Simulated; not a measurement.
Crystal: TiAs.

```
Ti As
1.0
     3.58633    0.00000    0.00000
     0.00000    3.58633    0.00000
     0.00000    0.00000    2.80932
Ti As
1 1
Direct
  0.00000 0.00000 0.00000
  0.50000 0.50000 0.00000
```

The cell was built by a generator and needn't be a form met in nature.

- Program: an electronic-structure code
- Task: single point
- Functional: PBE
- Potentials or basis: all-electron LAPW, scalar-relativistic
- Cutoff: 281 eV (chosen from the basis error)
- Basis error allowed: 0.001 eV/atom
- k mesh: 8 × 8 × 9
- Occupations: fermi-dirac, width 0.05 eV
- Spin: no spin polarisation

On this cell: pressure 5.0 GPa; largest force under 0.003 eV/Å; band gap on the k mesh none (metal or under the smearing width).

The same run follows on a disturbed copy (atoms moved at random, drawn with an rms of 0.05 Å):

```xyz
2
Lattice="3.5863 0.0000 0.0000 0.0000 3.5863 0.0000 0.0000 0.0000 2.8093" Properties=species:S:1:pos:R:3 pbc="T T T"
Ti    0.0243    0.0112    0.0052
As    1.7484    1.8002    0.0238
```

Task: What does the disturbed cell give?

Result: The energy (extrapolated to zero smearing) moves by +11.7 meV/atom; pressure 5.3 GPa; largest force 0.682 eV/Å; band gap on the k mesh none (metal or under the smearing width).

Forces in eV/Å, atoms in the order of the input:
```
Ti  -0.680 -0.041 -0.033
As   0.680  0.041  0.033
```

Stress tensor (GPa, compression positive):
```
4.50 0.06 0.10
0.06 4.90 0.01
0.10 0.01 6.55
```

The runs don't all hold the same shells in valence.

Time and hardware: of two timed runs behind this (PBE single point; inputs of 2 atoms), the shorter took 15 s of wall time and the longer 1.9 min, on one thread of Arm Neoverse V2. Launch command: `dft run input.yaml --threads 1 --pin off --max-ram 3072MiB --backend cpu --events-out ev --progress --plain --runs-dir out`. The hosts were shared with other jobs. The program was a development build.
